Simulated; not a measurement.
All numbers below come from DFT PBE, scalar-relativistic, plane waves, PAW. Settings: cutoff 420 eV, Γ-centred meshes spaced at most about 0.3 Å⁻¹, and about 0.25 Å⁻¹ or finer for metals (2π included), Gaussian smearing. No spin polarisation.

These are static total energies at zero pressure.

Problem. Order these relaxed structures of Si3AsF by energy, lowest first, with the energy over the lowest of them.
1.

```cif
data_structure
_symmetry_space_group_name_H-M 'R3m:H'
_symmetry_Int_Tables_number 160
_cell_length_a 5.0103
_cell_length_b 5.0103
_cell_length_c 15.4862
_cell_angle_alpha 90.000
_cell_angle_beta 90.000
_cell_angle_gamma 120.000
_cell_volume 336.66
loop_
_atom_site_label
_atom_site_type_symbol
_atom_site_symmetry_multiplicity
_atom_site_Wyckoff_symbol
_atom_site_fract_x
_atom_site_fract_y
_atom_site_fract_z
_atom_site_occupancy
Si1 Si 9 b 0.16941 0.33882 0.20525 1
As1 As 3 a 0.00000 0.00000 0.07895 1
F1 F 3 a 0.33333 0.66667 0.09598 1
```

2.

```cif
data_structure
_symmetry_space_group_name_H-M 'Pm-3m'
_symmetry_Int_Tables_number 221
_cell_length_a 4.4582
_cell_length_b 4.4582
_cell_length_c 4.4582
_cell_angle_alpha 90.000
_cell_angle_beta 90.000
_cell_angle_gamma 90.000
_cell_volume 88.61
loop_
_atom_site_label
_atom_site_type_symbol
_atom_site_symmetry_multiplicity
_atom_site_Wyckoff_symbol
_atom_site_fract_x
_atom_site_fract_y
_atom_site_fract_z
_atom_site_occupancy
Si1 Si 3 c 0.00000 0.50000 0.50000 1
As1 As 1 a 0.00000 0.00000 0.00000 1
F1 F 1 b 0.50000 0.50000 0.50000 1
```

3.

```cif
data_structure
_symmetry_space_group_name_H-M 'R32:H'
_symmetry_Int_Tables_number 155
_cell_length_a 6.7262
_cell_length_b 6.7262
_cell_length_c 7.4023
_cell_angle_alpha 90.000
_cell_angle_beta 90.000
_cell_angle_gamma 120.000
_cell_volume 290.03
loop_
_atom_site_label
_atom_site_type_symbol
_atom_site_symmetry_multiplicity
_atom_site_Wyckoff_symbol
_atom_site_fract_x
_atom_site_fract_y
_atom_site_fract_z
_atom_site_occupancy
Si1 Si 9 e 0.00000 0.32245 0.50000 1
As1 As 3 a 0.00000 0.00000 0.00000 1
F1 F 3 b 0.00000 0.00000 0.50000 1
```

4.

```cif
data_structure
_symmetry_space_group_name_H-M 'P6/mmm'
_symmetry_Int_Tables_number 191
_cell_length_a 5.2677
_cell_length_b 5.2677
_cell_length_c 4.2446
_cell_angle_alpha 90.000
_cell_angle_beta 90.000
_cell_angle_gamma 120.000
_cell_volume 102.00
loop_
_atom_site_label
_atom_site_type_symbol
_atom_site_symmetry_multiplicity
_atom_site_Wyckoff_symbol
_atom_site_fract_x
_atom_site_fract_y
_atom_site_fract_z
_atom_site_occupancy
Si1 Si 3 f 0.50000 0.00000 0.00000 1
As1 As 1 a 0.00000 0.00000 0.00000 1
F1 F 1 b 0.00000 0.00000 0.50000 1
```

5.

```cif
data_structure
_symmetry_space_group_name_H-M 'Pm-3m'
_symmetry_Int_Tables_number 221
_cell_length_a 4.8828
_cell_length_b 4.8828
_cell_length_c 4.8828
_cell_angle_alpha 90.000
_cell_angle_beta 90.000
_cell_angle_gamma 90.000
_cell_volume 116.41
loop_
_atom_site_label
_atom_site_type_symbol
_atom_site_symmetry_multiplicity
_atom_site_Wyckoff_symbol
_atom_site_fract_x
_atom_site_fract_y
_atom_site_fract_z
_atom_site_occupancy
Si1 Si 3 c 0.00000 0.50000 0.50000 1
As1 As 1 b 0.50000 0.50000 0.50000 1
F1 F 1 a 0.00000 0.00000 0.00000 1
```

Solution. 3 (0 meV/atom), 1 (67 meV/atom), 4 (229 meV/atom), 2 (461 meV/atom), 5 (832 meV/atom). Forms: cell 3 R32; cell 1 R3m; cell 4 P6/mmm; cell 2 antiperovskite type, Pm-3m; cell 5 antiperovskite type, Pm-3m. Counting As or Si atoms around F (for each partner element, those within 1.25 times its shortest distance or 1.15 times the sum of covalent radii, where it is the nearest in units of that sum or under 1.3; the shortest distance is added where it exceeds 1.18 times the sum of covalent radii): cell 3 has F 3 from 2.2 Å; cell 1 has F 3 from 2.2 Å; cell 4 has F 2 from 2.1 Å; cell 2 has F 6 from 2.2 Å; cell 5 has F 12 from 3.5 Å. Cell 3 holds Si–Si chains (shortest 2.47 Å); cell 1 holds Si–Si nets (shortest 2.46 Å) (bonds between like non-metal atoms; other contacts aren't counted). All come from invented guesses. Even the lowest of the cells shown lies +0.06 eV/atom against the elements.

Weakly bound directions are ill-defined at this level, which has no dispersion term (R3m), and this can change margins and order among such cells. Cells relaxed within their symmetry can be saddle points. Some candidate types were left out of the draw beforehand, so a known form may be missing.
